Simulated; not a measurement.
# What strain does to KInS2 (ordering on rocksalt)

An ordered 4-atom cell of KInS2 on the rocksalt lattice (R-3m), relaxed with r2SCAN in a plane-wave code. It is trigonal, R-3m (No. 166); a = 3.900 Å, c = 21.856 Å in the conventional setting, 23.99 Å³ an atom. Around K lie 6 S at 3.16 Å; around In lie 6 S at 2.67 Å; around S lie 3 In at 2.67 Å and 3 K at 3.16 Å.

The axes x, y and z are those of this cell:
```
K In S
1.0
     1.95001    1.12584    7.28544
    -1.95001    1.12584    7.28544
     0.00000   -2.25168    7.28544
K In S
1 1 2
Cartesian
  1.9500 1.1258 7.2854
  0.0000 0.0000 10.9282
  0.0000 0.0000 5.0696
  0.0000 0.0000 16.7867
```

Unstrained: r2SCAN gives an indirect gap of 2.502 eV, from k = (0.062, 0.216, 0.216) to Γ; the least direct gap is 2.680 eV at Γ. Meshes: r2SCAN 8×8×8. Strains are changes of length per length, and xy shears are angles. After each strain the atoms were relaxed again with r2SCAN within the symmetry that the strain leaves, so tilts or polar shifts that break it weren't tested; points keep the names that they have in the unstrained zone. Values at 0 K without nuclear motion; spin polarisation is off, and the phase may be a hypothetical one.

Changes of the least gap in eV (an overlap counts as a negative gap):
```tsv
strain	volume change (%)	space group	r2SCAN	energy rise, r2SCAN (meV/atom)
xy shear, engineering strain (angle) -2.68 %	0.0	P-1	-0.045	1.4
```

Xy shear, engineering strain (angle) -2.68 %. r2SCAN: the gap goes from 2.502 to 2.457 eV (-0.045 eV); the edges go from (0.062, 0.216, 0.216) → Γ to (0.211, 0.044, 0.211) → Γ. Stress change with r2SCAN, compression positive: xx +0.04, yy +0.06, zz +0.01, xy +0.68, xz +0.12 GPa.

No spin-orbit coupling is included; it can move band edges with weight on the heavy atoms by tenths of an eV.

Where an edge lies off the special points, it is a point of the mesh or the k point where a search put PBE's edge or least direct gap, reused for the other functionals, whose own edges may lie a little apart.

Coordinates of k points refer to the reciprocal vectors of the primitive cell of the runs.

Wall-clock times with 4 atoms in the input: PBE band structure, 6.6 s on 2 threads; PBE relaxation, 24 s on 2 threads; r2SCAN single point (2 runs), 11 to 38 s each on 2 to 4 threads; r2SCAN relaxation, 50 s on 2 threads. They ran on Arm Neoverse N1 or Intel Xeon Platinum 8259CL (Skylake/Cascade Lake). Launch command of the longest: `dft run input.yaml --threads 2 --pin off --max-ram 2211MiB --backend cpu --events-out ev --progress --plain --runs-dir out`. Each time covers all that its run computed. The hosts were shared, and the program was a development build.
